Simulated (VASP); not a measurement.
In2GaAs3:

```
In Ga As
1.0
    -2.09500    2.09500    8.89500
     2.09500   -2.09500    8.89500
     2.09500    2.09500   -8.89500
In Ga As
2 1 3
Direct
  0.66670 0.66670 0.00000
  0.33330 0.33330 0.00000
  0.00000 0.00000 0.00000
  0.41670 0.91670 0.50000
  0.08330 0.58330 0.50000
  0.75000 0.25000 0.50000
```

The cell was built by a generator and needn't be a form met in nature.

```yaml
Program: VASP 6.6.1
Task: relaxation of cell and atoms
Functional: PBE
Potentials_or_basis: VASP PAW PBE potentials, release 64 (In_d, Ga_d, As)
Cutoff: 520 eV
k_mesh: 5 × 5 × 5
Occupations: gaussian, width 0.15 eV
Spin: no spin polarisation
```

At the start: pressure 4.3 GPa; volume 26.03 Å³/atom.

How do energy, volume and symmetry change on relaxing?

Over 12 steps the energy falls by 50.8 meV/atom and the volume is 27.55 Å³/atom (+5.8 %); space group I-4m2 (No. 119, to 0.05 Å).

Step by step:
| step | energy change (eV) | largest force (eV/Å) | pressure (GPa) | volume (Å³) |
| --- | --- | --- | --- | --- |
| 1 | 0.0000 | 1.2807 | 4.30 | 156.16 |
| 2 | -0.2124 | 0.4282 | -1.59 | 172.50 |
| 3 | -0.2238 | 0.5690 | -0.76 | 169.22 |
| 4 | -0.2664 | 0.3488 | -0.19 | 167.86 |
| 5 | -0.2907 | 0.2194 | 0.14 | 166.59 |
| 6 | -0.2906 | 0.2987 | 0.17 | 164.08 |
| 7 | -0.2990 | 0.2918 | 0.08 | 165.39 |
| 8 | -0.2986 | 0.2196 | 0.29 | 165.08 |
| 9 | -0.2989 | 0.2757 | 0.08 | 165.26 |
| 10 | -0.2988 | 0.2293 | 0.07 | 165.16 |
| 11 | -0.3046 | 0.0242 | 0.55 | 165.28 |
| 12 | -0.3046 | 0.0408 | 0.18 | 165.28 |

Final structure:
```
In Ga As
1.0
    -2.13919    2.13919    9.02932
     2.13919   -2.13919    9.02932
     2.13919    2.13919   -9.02932
In Ga As
2 1 3
Direct
  0.66312 0.66312 0.00000
  0.33688 0.33688 0.00000
  0.00000 0.00000 0.00000
  0.42484 0.92484 0.50000
  0.07516 0.57516 0.50000
  0.75000 0.25000 0.50000
```

Caveat: the k mesh is coarse (spacing up to 0.42 Å⁻¹), so the values aren't converged; the relaxation stopped at a loose force limit of 0.08 eV/Å, so its end isn't a converged minimum.

Run time: the PBE cell relaxation behind this (6 atoms in its input) took 27 min on one MPI rank of AMD EPYC 7R43 (Zen 3). The command was `mpirun -np 1 vasp_std > vasp.out`. The host was shared with other jobs.
